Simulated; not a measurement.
An input:

```yaml
crystal:
  lattice:
    - [3.8700618714, -2.3126027455, 0.0]
    - [3.8700618714, 2.3126027455, 0.0]
    - [0.0, 0.0, 9.8887364343]
  atoms:
    - { symbol: I, position: [0.8457316503, 0.1542683497, 0.1200270611] }
    - { symbol: I, position: [0.6542683497, 0.3457316503, 0.6200270611] }
    - { symbol: I, position: [0.1542683497, 0.8457316503, 0.8799729389] }
    - { symbol: I, position: [0.3457316503, 0.6542683497, 0.3799729389] }
hamiltonian:
  xc: r2scan
  pseudopotentials:
    kind: paw
    paw:
      I: "pseudopotentials/I.paw"
basis:
  ecutwfc: 800
  fft_grid_basis: typed
kpoints:
  mp_grid: { grid: [8, 8, 4], shift: [0, 0, 0] }
magnetization:
  spin_polarized: false
scf:
  occupations: { method: fermi_dirac, width: 0.05 }
  lower_state_search: "off"
output:
  stress: true
```

Terminal output

```
Engine: dft, x86_64-unknown-linux-gnu
Pseudopotentials: kind: paw
Pseudopotential: I, paw, valence charge 17, recommended cutoff 500 eV (meta_gga) 
Functional definition: r2SCAN
  parameter k0 = 0.174
  parameter k1 = 0.065
  parameter a1 = 4.9479
  exchange = r2scan_x(k0 = k0, k1 = k1, a1 = a1)
  correlation = r2scan_c
Crystal: 4 atoms, lattice volume = 177.007 Å³
Basis set: ecut = 800 eV, 9107 PW (Γ), exchange–correlation on 180×180×384 points (64 copies of the dense FFT grid, shifted against one another)
Bands: 39, of which v1, the nominal top of the filled ones, is band 34 counted from 1 (33 counted from 0)
Symmetry: 8 space group operations
Space group: Cmce (ITA 64), of the structure as read, at distance tolerance 5.6e-5 Å
k-points: 63 of 256
Non-local potential: I, projectors of the file, l = 0: 2, l = 1: 2, l = 2: 2, l = 3: 2
PAW form: soft (Blöchl's): semilocal exchange-correlation on the pseudo side does not see the compensation charge
PAW frozen core: I, regenerated for the run's functional (the file was generated under x = pbe(κ = 0.804, μ = 0.2195149727645171), c = pbe(β = 0.06672455060314922))
PAW one-centre angular grid: I, 590 points (default); XC on 160 Gauss nodes
Initial density: superposition of atomic densities (neutral atoms: chi_scale 0, normalization atom), corrected by the library's trained network
Initial wavefunctions: pseudopotential atomic-orbital guess
Functional: x = r2scan, c = r2scan; τ floored in thin density (d = 2e-4 eV/Å³)
SCF iter   1: F=-30112.095130 eV  HF=-30112.095642 eV  |F-HF|=5.12e-4  |Δ(HF+E_count)|=         —  Δρ=2.98e-3  dr2=1.65e-2  dr2_τ=6.37e-3  ethr=1.77e-3  ⟨swp⟩=9.1  Hψ=11638  notcnv=0
SCF iter   2: F=-30112.098352 eV  HF=-30112.100088 eV  |F-HF|=1.74e-3  |Δ(HF+E_count)|=   4.45e-3  Δρ=1.64e-3  dr2=4.46e-3  dr2_τ=3.96e-5  ethr=2.42e-5  ⟨swp⟩=2.2  Hψ=4291  notcnv=0  defer=7
SCF iter   3: F=-30112.099405 eV  HF=-30112.099609 eV  |F-HF|=2.04e-4  |Δ(HF+E_count)|=   4.78e-4  Δρ=4.32e-4  dr2=2.93e-4  dr2_τ=1.89e-5  ethr=6.55e-6  ⟨swp⟩=2.0  Hψ=5152  notcnv=0  defer=7
SCF iter   4: F=-30112.099548 eV  HF=-30112.099533 eV  |F-HF|=1.53e-5  |Δ(HF+E_count)|=   7.62e-5  Δρ=1.74e-4  dr2=4.64e-5  dr2_τ=8.66e-7  ethr=4.31e-7  ⟨swp⟩=2.0  Hψ=4844  notcnv=0  defer=7
SCF iter   5: F=-30112.099558 eV  HF=-30112.099558 eV  |F-HF|=2.38e-7  |Δ(HF+E_count)|=   2.49e-5  Δρ=2.89e-5  dr2=1.52e-6  dr2_τ=7.99e-8  ethr=6.82e-8  ⟨swp⟩=2.0  Hψ=4592  notcnv=0  defer=7
SCF iter   6: F=-30112.099558 eV  HF=-30112.099558 eV  |F-HF|=2.50e-8  |Δ(HF+E_count)|=   2.23e-7  Δρ=1.20e-5  dr2=3.60e-7  dr2_τ=6.25e-9  ethr=2.23e-9  ⟨swp⟩=2.0  Hψ=4592  notcnv=0  defer=7
SCF iter   7: F=-30112.099558 eV  HF=-30112.099558 eV  |F-HF|=3.81e-9  |Δ(HF+E_count)|=   1.59e-7  Δρ=2.71e-6  dr2=9.90e-9  dr2_τ=1.67e-10  ethr=1.47e-10  ⟨swp⟩=6.0  Hψ=9091  notcnv=0
SCF 1 converged in 7 iterations: F = -30112.099558 eV  dr2 = 9.90e-9
SCF converged after 7 iterations
Free energy (F): -30112.099558 eV
Harris-Foulkes:  -30112.099558 eV  (|F-HF|=3.81e-9)
Internal energy: -30112.099558 eV  (E = F + TS)
E sigma→0 (E₀):  -30112.099558 eV
Entropy (-TS):   -0.000001 eV (-0.000 meV/atom)
Fermi energy:    4.772808 eV
--- Per-component energies (eV) ---
  E_band       = -1680.376218
  E_kinetic    = 751.524580
  E_local      = -8368.861511  (includes V_loc(G=0)·N_el)
  E_nonlocal   = -367.562821
  E_hartree    = 4262.786935
  E_xc         = -481.550137
  E_vxc        = -556.121130  (∫ρ·V_xc dr)
  E_paw        = -19347.947634  (= ΣΔE_a)
  E_vpaw       = -1697.788607  (= ΣTr[D̂ρ^β])
  E_aug_tail   = -0.000012  (compensation charges beyond the density's cutoff)
  E_vtau       = 32.849226  (kinetic-family band-sum trace: ∫τ·v_τ [+ j·A + Jᵃ·Aᵃ] dr)
  E_ewald      = -6560.781170
  E_core_change = 0.292212  (= ΣΔE_core)
  E_smearing   = -0.000001  (= −TS)
  E_closure    = 0.000000  (closes the sum)
  Σ components = -30112.099558   (vs F -30112.099558, Δ=0.00e0)
--- Stress (GPa, compression-positive) ---
        0.009440       0.000000       0.000000
        0.000000      -0.011764       0.000000
        0.000000       0.000000      -0.050792
  P = ⅓ Tr σ = -0.0177 GPa (-0.177 kbar)
```

Launched by

```sh
dft run input.yaml --threads 2 --pin off --max-ram 5120MiB --backend cpu --events-out ev --progress --plain --runs-dir out
```

On 2 threads of Intel(R) Xeon(R) Platinum 8375C CPU @ 2.90GHz (Ice Lake) (shared host) this took about 32 s of wall time and 63 s of CPU time, with 1.8 GiB at the peak.
